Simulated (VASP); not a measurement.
Input of a VASP 6.6.1 run:

The input INCAR:

```
SYSTEM = TlBr
ALGO     = Normal         ! electronic algorithm
EDIFF    = 1E-6           ! SCF threshold, eV
EDIFFG   = -0.005         ! ionic threshold
ENCUT    = 600            ! plane-wave cutoff, eV
GGA      = PE             ! functional
IBRION   = 2              ! ionic algorithm
ISIF     = 3              ! what is computed and relaxed
ISMEAR   = 0              ! smearing method
LASPH    = .TRUE.         ! aspherical terms in the spheres
LCHARG   = .FALSE.        ! write CHGCAR
LREAL    = .FALSE.        ! projectors in reciprocal space
LWAVE    = .FALSE.        ! write WAVECAR
NELM     = 60             ! most SCF steps
NSW      = 40             ! ionic steps
PREC     = Accurate       ! precision mode
SIGMA    = 0.05           ! smearing width, eV
```

KPOINTS

```
k-points
0
G
  7 7 6
  0 0 0
```

The input POSCAR:

```
TlBr
1.0
    3.6989987100      0.0000000000      0.0000000000
    0.0000000000      3.6989987100      0.0000000000
    0.0000000000      0.0000000000      5.0172863200
Tl Br
1 1
Direct
    0.5000000000      0.5000000000      0.5000000000
    0.0000000000      0.0000000000      0.0000000000
```

Potentials or basis: VASP PAW PBE potentials, release 64 (Tl_d, Br).

Launch:

```sh
$ cat potpaw_PBE.64/Tl_d/POTCAR potpaw_PBE.64/Br/POTCAR > POTCAR
$ mpirun -np 1 vasp_std > vasp.out
```

Question: What does it give for the relaxed volume?

Answer: 33.26 Å³/atom.

Question: Predict the band gap on the k mesh.

Answer: 2.00 eV, direct.

Question: Predict the relaxed cell.

Answer: a = 4.051 Å, b = 4.051 Å, c = 4.054 Å, α = 90.00°, β = 90.00°, γ = 90.00°.

Final structure:
```xyz
2
Lattice="4.0507 0.0000 0.0000 0.0000 4.0507 0.0000 0.0000 0.0000 4.0539" Properties=species:S:1:pos:R:3 pbc="T T T"
Tl    2.0253    2.0253    2.0269
Br    0.0000    0.0000    4.0539
```

Caveat: spin-orbit coupling is left out, which as a rule narrows the gap of such compounds by several tenths of an eV; an odd mesh through Γ misses points on the zone boundary, where band edges often lie.

Run time: the PBE cell relaxation behind this (2 atoms in its input) took 11 min (wall time) on one MPI rank of AMD EPYC 7571. The host was shared, so the time is rough.
